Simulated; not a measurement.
All numbers below come from DFT PBE, scalar-relativistic, plane waves, PAW. All cells share a 420 eV cutoff and Γ-centred k meshes spaced at most about 0.3 Å⁻¹ (about 0.25 or finer for metals, 2π included). No spin polarisation.

These are static total energies at zero pressure.

Compare these two cells of CsAs3, each relaxed at this level.

A.

```
Cs As
1.0
     3.21855    1.85823    6.04382
    -3.21855    1.85823    6.04382
     0.00000   -3.71646    6.04382
Cs As
1 3
Direct
  0.50000 0.50000 0.50000
  0.87886 0.87886 0.87886
  0.12114 0.12114 0.12114
  0.00000 0.00000 0.00000
```

B.

```
Cs As
1.0
    -1.73321    3.36876    5.19755
     1.73321   -3.36876    5.19755
     1.73321    3.36876   -5.19755
Cs As
1 3
Direct
  0.50000 0.00000 0.50000
  0.82121 0.82121 0.00000
  0.17879 0.17879 0.00000
  0.00000 0.50000 0.50000
```

Problem. Which is lower in energy, and by how much?

Solution. B is lower, by 32 meV/atom. A has space group R-3m (No. 166), 54.2 Å³/atom and a gap of 0.96 eV on its mesh; B has space group Immm (No. 71), 30.3 Å³/atom and no gap. Counting As atoms around Cs (those within 1.25 times the shortest such distance or 1.15 times the sum of covalent radii, 1.27 where that leaves under three), A has Cs 6 and B has Cs 12. A holds As–As units of three or more atoms (shortest 2.20 Å); B holds As–As chains (shortest 2.54 Å). The denser one is the lower, and pressure would at first widen the difference. Even the lower one lies +0.12 eV/atom against the reference forms of the elements (uncorrected), so neither is stable at this level. In A, Cs is surrounded by 6 As at 3.81 Å and 6 As at 4.79 Å; As on a site of symmetry 3m is surrounded by 1 As at 2.20 Å and 3 Cs at 3.81 Å; As on a site of symmetry -3m is surrounded by 2 As at 2.20 Å and 6 Cs at 4.79 Å. In B, around Cs lie 2 Cs at 3.47 Å and 12 As at 3.76–3.85 Å; As on a site of symmetry mm2 is surrounded by 2 As at 2.54 Å, 2 As at 3.47 Å, 1 As at 3.72 Å and 4 Cs at 3.76–3.85 Å; As on a site of symmetry mmm is surrounded by 4 As at 2.54 Å, 2 As at 3.47 Å and 4 Cs at 3.79 Å. Both come from invented guesses. The lowest form computed isn't among them: it has the Ni3Sn (D0_19) type, space group P6_3/mmc (No. 194), 32.9 Å³/atom and lies 152 meV/atom below the best shown.

Kohn–Sham gaps at this level usually fall short of measured ones. Cells relaxed within their symmetry can be saddle points. Some structure types and database cells were kept out of the candidates from the start, so a known form may be missing.
